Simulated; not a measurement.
# YbAg (Pm-3m): the equilibrium volume, part 2 of 2

Aim: the volume at which the pressure of YbAg (Pm-3m) vanishes. The cell was built by placing the elements on the sites of a structure type; the runs don't test whether it is the stable form.

DFT PBEsol, scalar-relativistic, plane waves, PAW.

## (4) Relaxing cell and atoms once more, on the mesh of the new cell

input.yaml reads:

```yaml
crystal:
  lattice:
    - [3.5826532781, 0.0, 0.0]
    - [0.0, 3.5826532781, 0.0]
    - [0.0, 0.0, 3.5826532781]
  atoms:
    - { symbol: Yb, position: [0.0, 0.0, 0.0] }
    - { symbol: Ag, position: [0.5, 0.5, 0.5] }
basis:
  ecutwfc: 420
kpoints:
  mp_grid: { grid: [8, 8, 8] }
hamiltonian:
  xc: pbesol
scf:
  occupations: { method: gaussian, width: 0.05 }
output:
  forces: true
  stress: true
  eigenvalues: true
  write_density: true
  write_potential: true
  elf: true
  volumetric_format: npy
relax:
  adjacent_minimum: "off"
  f_tol: 0.005
  max_steps: 80
  cell: { stress_tol: 0.05 }
```

Launch:

```sh
> dft run input.yaml --threads 8 --pin off --max-ram 14336MiB --backend cpu --events-out ev --progress --plain --runs-dir out
```

The log of the run:

```text
Warning: RAYON_NUM_THREADS=8 ignored (pool sized by the plan → 8); use --threads N
Engine: dft, aarch64-unknown-linux-gnu
Pseudopotentials: kind: paw
Pseudopotential: Yb, paw, valence charge 24, recommended cutoff 420 eV (normal), Yb.paw
Pseudopotential: Ag, paw, valence charge 19, recommended cutoff 420 eV (normal), Ag.paw
Functional definition: PBEsol
  exchange = pbesol_x
  correlation = pbesol_c
Crystal: 2 atoms, lattice volume = 45.985 Å³
Basis set: ecut = 420 eV, 895 PW (Γ), exchange–correlation on 48×48×48 points (8 copies of the dense FFT grid, shifted against one another)
Bands: 26, of which v1, the nominal top of the filled ones, is band 22 counted from 1 (21 counted from 0)
Symmetry: 48 space group operations
Space group: Pm-3m (ITA 221), of the structure as read, at distance tolerance 3.6e-5 Å
k-points: 35 of 512
Non-local potential: Yb, projectors of the file, l = 0: 3, l = 1: 2, l = 2: 2, l = 3: 3
Non-local potential: Ag, projectors of the file, l = 0: 3, l = 1: 2, l = 2: 2, l = 3: 1
PAW form: soft (Blöchl's): semilocal exchange-correlation on the pseudo side does not see the compensation charge
PAW frozen core: Yb, regenerated for the run's functional, and the local potential with it (the file was generated under x = pbe(κ = 0.804, μ = 0.2195149727645171), c = pbe(β = 0.06672455060314922))
PAW frozen core: Ag, regenerated for the run's functional, and the local potential with it (the file was generated under x = pbe(κ = 0.804, μ = 0.2195149727645171), c = pbe(β = 0.06672455060314922))
PAW one-centre angular grid: Yb, 590 points (default); XC on 64 Gauss nodes
PAW one-centre angular grid: Ag, 590 points (default); XC on 64 Gauss nodes
Initial density: superposition of atomic densities (neutral atoms: chi_scale 0, normalization atom), corrected by the library's trained network
Initial wavefunctions: pseudopotential atomic-orbital guess
Functional: x = pbesol(κ = 0.804, μ = 0.12345679012345678), c = pbesol(β = 0.046)
SCF iter   1: F=—  HF=-21199.399460 eV  |F-HF|=—  |Δ(HF+E_count)|=         —  Δρ=8.86e-3  dr2=3.92e-2  ethr=1.77e-3  ⟨swp⟩=5.4  Hψ=4294  notcnv=0
preconditioner: auto → Kerker (q_TF=auto, 2.698 Å⁻¹)  [metal: Δε(μ)=0.009 eV  Ē_g=9.219 eV  σ=0.050 eV  W_gap=0.11  n_scr=18 (ndim 8)  ℏωp=31.5 eV  f_vac=0.000  D(μ)=4.51/eV (n_scr^D=56)]
SCF iter   2: F=—  HF=-21199.392729 eV  |F-HF|=—  |Δ(HF+E_count)|=   6.73e-3  Δρ=3.33e-3  dr2=6.35e-3  ethr=9.13e-5  ⟨swp⟩=2.2  Hψ=1829  notcnv=0  defer=6
SCF iter   3: F=—  HF=-21199.391504 eV  |F-HF|=—  |Δ(HF+E_count)|=   1.23e-3  Δρ=7.91e-4  dr2=4.83e-4  ethr=1.48e-5  ⟨swp⟩=1.9  Hψ=1083  notcnv=0  defer=8
SCF iter   4: F=—  HF=-21199.391436 eV  |F-HF|=—  |Δ(HF+E_count)|=   6.73e-5  Δρ=3.38e-4  dr2=3.37e-5  ethr=1.12e-6  ⟨swp⟩=2.0  Hψ=1470  notcnv=0  defer=8
SCF iter   5: F=—  HF=-21199.391364 eV  |F-HF|=—  |Δ(HF+E_count)|=   7.26e-5  Δρ=1.40e-4  dr2=9.09e-6  ethr=7.83e-8  ⟨swp⟩=2.8  Hψ=1847  notcnv=0  defer=8
SCF iter   6: F=—  HF=-21199.391362 eV  |F-HF|=—  |Δ(HF+E_count)|=   1.57e-6  Δρ=4.07e-5  dr2=7.58e-7  ethr=2.11e-8  ⟨swp⟩=2.0  Hψ=1537  notcnv=0  defer=8
SCF iter   7: F=—  HF=-21199.391362 eV  |F-HF|=—  |Δ(HF+E_count)|=   6.39e-8  Δρ=3.04e-5  dr2=4.70e-7  ethr=2.33e-10  ⟨swp⟩=13.4  Hψ=8470  notcnv=0
SCF iter   8: F=-21199.391362 eV  HF=-21199.391362 eV  |F-HF|=1.15e-8  |Δ(HF+E_count)|=   1.06e-7  Δρ=4.29e-6  dr2=9.52e-9  ethr=2.33e-10  ⟨swp⟩=8.7  Hψ=7171  notcnv=0
SCF 1 converged in 8 iterations: F = -21199.391362 eV  dr2 = 9.52e-9
relax step   1: F+E_penalty+E_count = -21199.39136198 eV  Δ(F+E_penalty+E_count) = +0.000e0 eV  max|allowed force component| = 5.095e-29 eV/Å  Δτ_max = 0.0000 Å  P = -0.032 GPa  Ω = 45.985 Å³  (8 SCF iters, dr2 threshold 1.00e-7 eV, accepted)
Initial density: handed on by an earlier stage of this run
Initial wavefunctions: pseudopotential atomic-orbital guess (no wavefunctions were taken with the density)
iter 1 solved again at ethr=3.75e-10 eV; its pass at ethr=3.10e-3 eV (dr2=1.61e-7 eV) is discarded
SCF iter   1: F=—  HF=-21199.391418 eV  |F-HF|=—  |Δ(HF+E_count)|=         —  Δρ=4.24e-6  dr2=9.44e-9  ethr=3.75e-10  ⟨swp⟩=6.1  Hψ=8766  notcnv=0
preconditioner: auto → Kerker (q_TF=auto, 2.698 Å⁻¹)  [metal: Δε(μ)=0.002 eV  Ē_g=9.239 eV  σ=0.050 eV  W_gap=0.03  n_scr=18 (ndim 8)  ℏωp=31.5 eV  f_vac=0.000  D(μ)=4.63/eV (n_scr^D=56)]
SCF iter   2: F=—  HF=-21199.391362 eV  |F-HF|=—  |Δ(HF+E_count)|=   5.65e-5  Δρ=2.05e-6  dr2=2.23e-9  ethr=2.20e-11  ⟨swp⟩=2.5  Hψ=1575  notcnv=0
SCF iter   3: F=—  HF=-21199.391362 eV  |F-HF|=—  |Δ(HF+E_count)|=  1.16e-10  Δρ=7.98e-7  dr2=2.66e-10  ethr=5.19e-12  ⟨swp⟩=2.2  Hψ=1286  notcnv=0
SCF iter   4: F=—  HF=-21199.391362 eV  |F-HF|=—  |Δ(HF+E_count)|=  2.18e-11  Δρ=3.62e-7  dr2=9.52e-11  ethr=1.00e-12  ⟨swp⟩=2.2  Hψ=1136  notcnv=0
iter 5 did not close the SCF: its close was put off for the readings that it lacked (scf_convergence_deferred on its scf_iter line)
SCF iter   5: F=-21199.391362 eV  HF=-21199.391362 eV  |F-HF|=1.46e-11  |Δ(HF+E_count)|=  1.46e-11  Δρ=1.39e-7  dr2=1.80e-11  ethr=1.00e-12  ⟨swp⟩=1.2  Hψ=916  notcnv=0
SCF iter   6: F=-21199.391362 eV  HF=-21199.391362 eV  |F-HF|=0.00e0  |Δ(HF+E_count)|=  3.64e-12  Δρ=4.77e-8  dr2=1.19e-12  ethr=1.00e-12  ⟨swp⟩=6.4  Hψ=5331  notcnv=0
SCF 2 converged in 6 iterations: F = -21199.391362 eV  dr2 = 1.19e-12
relax step   2: F+E_penalty+E_count = -21199.39136199 eV  Δ(F+E_penalty+E_count) = -1.138e-8 eV  max|allowed force component| = 4.917e-29 eV/Å  Δτ_max = 0.0000 Å  P = -0.032 GPa  Ω = 45.985 Å³  stress off target by 3.19e-2 GPa  SCF on the basis re-selected at this cell (its energy is not comparable with the rows above)  (6 SCF iters)
basis re-selected at this cell: Δ(F+E_penalty+E_count) = -1.138e-8 eV, ΔP = -0.000 GPa vs the last step (what re-selecting the basis moved, of the pressure what is left beyond the Pulay correction that the steps carried, after the strain that the cell walked since its last selection, with what the two solves' SCF thresholds leave and, on support functions, any second-order correction that the steps lacked; it is no measure of the basis error at this ecutwfc). This SCF's stress stands 3.19e-2 GPa from its target on what of the cell is left free (relax.cell.stress_tol is 5.00e-2 GPa) and its largest allowed force component is 4.92e-29 eV/Å (relax.f_tol is 5.00e-3 eV/Å): within both
SCF converged after 6 iterations
Free energy (F): -21199.391362 eV
Harris-Foulkes:  -21199.391362 eV  (|F-HF|=0.00e0)
Internal energy: -21199.385570 eV  (E = F + TS)
E sigma→0 (E₀):  -21199.388466 eV
Entropy (-TS):   -0.005792 eV (-2.896 meV/atom)
Fermi energy:    14.816573 eV
--- Per-component energies (eV) ---
  E_band       = -187.362559
  E_kinetic    = 885.772589
  E_local      = -8006.242570  (includes V_loc(G=0)·N_el)
  E_nonlocal   = 630.832326
  E_hartree    = 3516.852206
  E_xc         = -347.657448
  E_vxc        = -439.639469  (∫ρ·V_xc dr)
  E_paw        = -11067.908935  (= ΣΔE_a)
  E_vpaw       = -291.790174  (= ΣTr[D̂ρ^β])
  E_aug_tail   = 0.000293  (compensation charges beyond the density's cutoff)
  E_ewald      = -6812.485964
  E_core_change = 1.451933  (= ΣΔE_core)
  E_smearing   = -0.005792  (= −TS)
  E_closure    = 0.000000  (closes the sum)
  Σ components = -21199.391362   (vs F -21199.391362, Δ=0.00e0)
--- Forces (eV/Å), atoms counted from 1 ---
  atom   1  Yb    -0.00000000     0.00000000    -0.00000000
  atom   2  Ag     0.00000000    -0.00000000     0.00000000
  max |Σ_I F_I| component: 9.52e-29 eV/Å
--- Stress (GPa, compression-positive) ---
       -0.031854       0.000000       0.000000
        0.000000      -0.031854       0.000000
        0.000000       0.000000      -0.031854
  P = ⅓ Tr σ = -0.0319 GPa (-0.319 kbar)
--- Band table (eV; the first three rows and the last of 35) ---
  k-point 0: bands = ["-77.5118", "-40.9908", "-40.9908", "-40.9908", "-36.5522", "-8.7946", "-8.7946", "-8.7946", "8.2611", "9.4363", "9.4363", "10.2349", "10.2349", "10.2349", "14.5065", "14.5065", "14.5065", "14.5205", "14.5205", "14.5205", "14.5560", "16.6670", "16.6670", "21.1747", "21.1747", "21.1747"]
  k-point 1: bands = ["-77.5118", "-40.9916", "-40.9907", "-40.9907", "-36.5508", "-8.8366", "-8.7917", "-8.7917", "8.5135", "9.4691", "9.5267", "10.2124", "10.2124", "10.2439", "14.5039", "14.5084", "14.5132", "14.5132", "14.5303", "14.5303", "14.5603", "16.5207", "16.6233", "19.8021", "19.8021", "20.5436"]
  k-point 2: bands = ["-77.5117", "-40.9937", "-40.9906", "-40.9906", "-36.5473", "-8.9364", "-8.7846", "-8.7846", "9.1998", "9.5504", "9.7905", "10.1595", "10.1595", "10.2655", "14.4536", "14.5137", "14.5287", "14.5287", "14.5567", "14.5567", "14.5710", "15.6272", "16.5124", "18.6930", "18.6930", "20.3411"]
  k-point 34: bands = ["-77.5113", "-40.9953", "-40.9953", "-40.9953", "-36.5252", "-9.0039", "-9.0039", "-9.0039", "9.8174", "9.8174", "9.8174", "10.6721", "10.6721", "14.1412", "14.1412", "14.1412", "14.3129", "14.5174", "14.5174", "14.5174", "14.5704", "14.5704", "14.5704", "17.6078", "21.4620", "21.4620"]
--- Relaxed structure (1 steps of the walk, 1 accepted, 1 SCFs on fresh bases) ---
  F+E_penalty+E_count = -21199.39136199 eV   max|allowed force component| = 4.917e-29 eV/Å   (the final SCF, on the basis selected at the relaxed cell)
  cell:  # Å, volume = 45.9848 Å³
    - [3.5826532781, 0.0, 0.0]
    - [0.0, 3.5826532781, 0.0]
    - [0.0, 0.0, 3.5826532781]
  atoms:
    - { symbol: Yb, position: [0.0, 0.0, 0.0] }
    - { symbol: Ag, position: [0.5, 0.5, 0.5] }
```

Wall time 1.4 s (8 threads of Arm Neoverse V1, shared host); peak memory 0.42 GiB.

Step by step:

```
step  energy from step 1 (meV/atom)  largest force component (eV/Å)  pressure (GPa)  volume (Å³/atom)
   1                            0.0                           0.000           -0.03            22.992
   2                            0.0                           0.000           -0.03            22.992
```

Step 1 is the start. Step 2 repeats the geometry before it on a plane-wave basis chosen anew for the final cell, which leaves the energy as it was. The run keeps the 48 symmetry operations that it found, so it can't reach a distortion that breaks them.

This gives: volume 22.992 Å³/atom, pressure -0.03 GPa, no gap.

## (5) The way to zero pressure

```
step   level   mesh  relaxed  volume (Å³/atom)  pressure (GPa)
   2  PBEsol  6×6×6  nothing            25.141           -4.18
   3  PBEsol  8×8×8      all            22.992           -0.03
   4  PBEsol  8×8×8      all            22.992           -0.03
```

How the cell compares, before and after:

| cell as typed | before | after | change |
| --- | --- | --- | --- |
| a (Å) | 3.691 | 3.583 | -2.9 % |
| b (Å) | 3.691 | 3.583 | -2.9 % |
| c (Å) | 3.691 | 3.583 | -2.9 % |
| volume (Å³/atom) | 25.141 | 22.992 | -8.5 % |
| shortest distance (Å) | 3.196 | 3.103 | -2.9 % |
| space group | Pm-3m | Pm-3m | same |

## (6) Summary of results

What follows sums up all 2 parts. Changes of volume or cell count from the first structure of part 1.

| quantity | value |
| --- | --- |
| volume | 22.992 Å³/atom |
| pressure | -0.03 GPa |
| conventional cell | a = 3.583 Å, b = 3.583 Å, c = 3.583 Å, α = 90.00°, β = 90.00°, γ = 90.00° |
| gap on the mesh | none (metal) |

Over the 3 runs shown the cell moved from 25.14 to 22.99 Å³/atom, a change of -8.5 %, where the pressure is zero within 0.03 GPa. Spin polarisation wasn't allowed in this run. No U acts on the 4f shell, so its levels can lie too near the Fermi level. Spin–orbit coupling is left out, though the cell holds Yb; it splits the 4f levels.
